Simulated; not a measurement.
The calculation used DFT PBE, scalar-relativistic, plane waves, PAW. Settings: cutoff 420 eV, Γ-centred meshes spaced at most about 0.3 Å⁻¹, and about 0.25 Å⁻¹ or finer for metals (2π included), Gaussian smearing. No spin polarisation in the final relaxations.

Temperature and zero-point effects are left out. All come from trial cells, and lower structures may exist.

**Question.** Which of these relaxed structures of GaW₂F is the lowest in energy?
1.

```xyz
4
Lattice="4.6386 0.0000 0.0000 -2.3193 4.0171 0.0000 0.0000 0.0000 3.9527" Properties=species:S:1:pos:R:3 pbc="T T T"
Ga    0.0000    0.0000    1.9763
W     0.0000    2.6781    1.9763
W     2.3193    1.3390    1.9763
F     0.0000    0.0000    0.0000
```

2.

```xyz
4
Lattice="2.7794 0.0000 0.0000 -1.3897 2.4070 0.0000 0.0000 0.0000 8.6200" Properties=species:S:1:pos:R:3 pbc="T T T"
Ga    0.0000    0.0000    4.3100
W     1.3897    0.8023    6.5953
W     0.0000    1.6047    2.0246
F     0.0000    0.0000    0.0000
```

3.

```xyz
4
Lattice="4.0746 0.0000 0.0000 0.0000 4.0746 0.0000 0.0000 0.0000 3.4728" Properties=species:S:1:pos:R:3 pbc="T T T"
Ga    2.0373    2.0373    0.0000
W     0.0000    2.0373    1.7364
W     2.0373    0.0000    1.7364
F     0.0000    0.0000    0.0000
```

4.

```xyz
4
Lattice="3.2509 0.0000 0.0000 0.0000 3.2509 0.0000 0.0000 0.0000 6.1865" Properties=species:S:1:pos:R:3 pbc="T T T"
Ga    1.6255    1.6255    3.0933
W     0.0000    0.0000    4.2926
W     0.0000    0.0000    1.8939
F     1.6255    1.6255    0.0000
```

**Answer.** 2. It has space group P-3m1 (No. 164); the next, 4, with space group P4/mmm (No. 123), lies 0.31 eV/atom higher. The shortest distance is 2.58 Å (W–F) in the lowest and 2.40 Å (W–W) in the next. Even the lowest lies +0.15 eV/atom against the elements.

Spin–orbit coupling, which can matter for W, is left out. A magnetic state wasn't ruled out in cells without spin, among them P-3m1, P4/mmm at 16.3 Å³/atom, P4/mmm at 14.4 Å³/atom, P6/mmm. Cells relaxed within their symmetry can be saddle points. Some types were kept out of the candidates beforehand, so the set may lack a known form.

Run times: 4 of the runs behind this (PBE cell relaxation; inputs of 4 atoms) needed 3.3 to 8.5 min of wall time each, on one thread of AMD EPYC 7571. Launch command: `dft run input.yaml --threads 1 --pin off --max-ram 2560MiB --backend cpu --events-out ev --progress --plain --runs-dir out`. The hosts were shared, and the program was a development build.
